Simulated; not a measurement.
**Sr2Al2O: competing structures**

These are results of DFT PBE, scalar-relativistic, plane waves, PAW, not measurements. All cells share a 420 eV cutoff and Γ-centred k meshes spaced at most about 0.3 Å⁻¹ (about 0.25 or finer for metals, 2π included). No spin polarisation.

Energies over the elements count from the elements' standard structures at the same level (O₂ as a molecule), with no fitted energy shifts.

These are static total energies at zero pressure. Only the structures computed here compete, so a lower one can exist. For metals, differences of a few meV/atom aren't resolved. A magnetic state wasn't ruled out in cells without spin, among them P2/m, Pbam, Immm, R-3m, P-3m1 and others.

Invented guesses were relaxed alike, and ends that match in structure were merged. ΔE counts from the first row. Coordination counts Al or Sr atoms around O (for each partner element, those within 1.25 times its shortest distance or 1.15 times the sum of covalent radii, where it is the nearest in units of that sum or under 1.3; a plus sign parts groups by distance over the sum of covalent radii). The ends were matched against large subsets of the Crystallography Open Database and the Materials Project, so a missing match doesn't prove that a structure is unreported.

```
#                                        reached from  type and space group  atoms  Å³/atom  coordination  ΔE (meV/atom)  gap on mesh (eV)  in databases
1  a relaxed cell, shaken at random and relaxed again         P2/m (No. 10)     10     27.2           O 4              0              0.00      no match
2                                         random cell         Pbam (No. 55)     10     23.2           O 6             26              0.00      no match
3           Zr2AlCu2 type (C2/m), changed on relaxing         Immm (No. 71)      5     25.7           O 4             82              0.00      no match
4                 a cell proposed by chemical analogy        R-3m (No. 166)      5     24.2           O 6             84              0.00      no match
5                               EuMn2As2 type (P-3m1)       P-3m1 (No. 164)      5     24.0           O 6             96              0.00      no match
6                                Mg2ZnAs2 type (P3m1)        P3m1 (No. 156)      5     28.1         O 1+3            107              0.00      no match
```

The lowest: Space group P2/m (No. 10), monoclinic, a = 7.904 Å, b = 4.340 Å, c = 8.284 Å, β = 107.1°. Sr on its first site has 2 O at 2.50 Å, 6 Al at 3.50–3.69 Å and 4 Sr at 3.91–4.08 Å; Sr on its second site has 2 O at 2.38–2.46 Å, 6 Al at 3.44–3.70 Å, 1 Sr at 3.60 Å and 4 Sr at 3.91–4.08 Å; Al on its first site has 3 Al at 2.56–2.65 Å; Al on its second site is surrounded by 3 Al at 2.56–2.65 Å and 5 Sr at 3.44–3.59 Å; around O lie 4 Sr at 2.38–2.50 Å. Its energy over the elements is −1.05 eV/atom. It lies below the elements, which doesn't yet make it stable against other compounds or structures. An observed structure of this formula, if there is one, may be missing.

```cif
data_structure
_symmetry_space_group_name_H-M 'P2/m'
_symmetry_Int_Tables_number 10
_cell_length_a 7.9038
_cell_length_b 4.3400
_cell_length_c 8.2844
_cell_angle_alpha 90.000
_cell_angle_beta 107.109
_cell_angle_gamma 90.000
_cell_volume 271.60
loop_
_atom_site_label
_atom_site_type_symbol
_atom_site_symmetry_multiplicity
_atom_site_Wyckoff_symbol
_atom_site_fract_x
_atom_site_fract_y
_atom_site_fract_z
_atom_site_occupancy
Sr1 Sr 2 n 0.14042 0.50000 0.80151 1
Sr2 Sr 2 m 0.55301 0.00000 0.80335 1
Al1 Al 2 m 0.84185 0.00000 0.52428 1
Al2 Al 2 n 0.32540 0.50000 0.46433 1
O1 O 2 m 0.71036 0.00000 0.09652 1
```

The second: Space group Pbam (No. 55), orthorhombic, a = 5.363 Å, b = 11.268 Å, c = 3.837 Å. Sr is surrounded by 2 O at 2.70 Å, 6 Al at 3.29–3.35 Å, 2 Al at 3.56 Å and 5 Sr at 3.71–3.84 Å; Al is surrounded by 1 O at 1.93 Å, 1 Al at 3.10 Å, 6 Sr at 3.29–3.35 Å and 2 Sr at 3.56 Å; around O lie 2 Al at 1.93 Å and 4 Sr at 2.70 Å. Counting Al or Sr atoms around O, the first has O 4 and the second has O 6. Cells relaxed within their symmetry can be saddle points.

```xyz
10
Lattice="5.3633 0.0000 0.0000 0.0000 11.2685 0.0000 0.0000 0.0000 3.8368" Properties=species:S:1:pos:R:3 pbc="T T T"
Sr    1.5542    4.0964    1.9184
Sr    1.1275    9.7306    1.9184
Sr    3.8091    7.1721    1.9184
Sr    4.2358    1.5379    1.9184
Al    3.7777   10.1755    0.0000
Al    4.2672    4.5412    0.0000
Al    1.5856    1.0930    0.0000
Al    1.0961    6.7273    0.0000
O     2.6817    5.6342    0.0000
O     0.0000    0.0000    0.0000
```

Some candidate types were left out of the draw beforehand, so a known form may be missing.
